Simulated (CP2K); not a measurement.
Runs of CP2K 2026.2 on CrN. The structure is cubic, space group Pm-3m (No. 221). The conventional cell has a = 2.509 Å, b = 2.509 Å, c = 2.509 Å, α = 90.00°, β = 90.00°, γ = 90.00°. Cr (site symmetry m-3m) is surrounded by 8 N at 2.17 Å. Around N (site symmetry m-3m) lie 8 Cr at 2.17 Å. The cell was built by a generator and needn't be a form met in nature.

| level | pressure (GPa) | moment (μB) |
| --- | --- | --- |
| revPBE | 5.8 | 0.97 |
| PBEsol | -9.9 | 0.93 |
| PW91 | 1.7 | 0.94 |
| PBE | 1.7 | 0.95 |
| BLYP | 14.9 | 0.88 |
| LDA | (a) | 0.88 |

Alike in all rows: task atomic charges; potentials or basis GTH_POTENTIALS Cr GTH-PBE-q14; POTENTIAL_UZH N GTH-PBE-q5; TZVP-MOLOPT-SR-GTH, TZVP-MOLOPT-PBE-GTH basis; spin collinear, ferromagnetic start; cell as given; k mesh 11 × 11 × 11; smearing fermi-dirac 0.05 eV.

Problem. Estimate the missing entries.

Solution. (a) -17.6.

Caveats: the basis of atomic orbitals isn't converged, which shifts pressures, moduli and gaps; a cell with one magnetic atom can't hold antiferromagnetic order, which such compounds often take; the potentials were made for another functional, which shifts forces and pressure (some runs).

Timing: 6 timed runs behind this (inputs of 2 atoms) needed 2.8 to 6 min of wall time each (median 4.6 min), on one thread of Arm Neoverse V1. Launch command: `OMP_NUM_THREADS=1 cp2k.psmp -i crn_charges.inp -o crn_charges.out`. The hosts were shared with other jobs, which can slow a run.
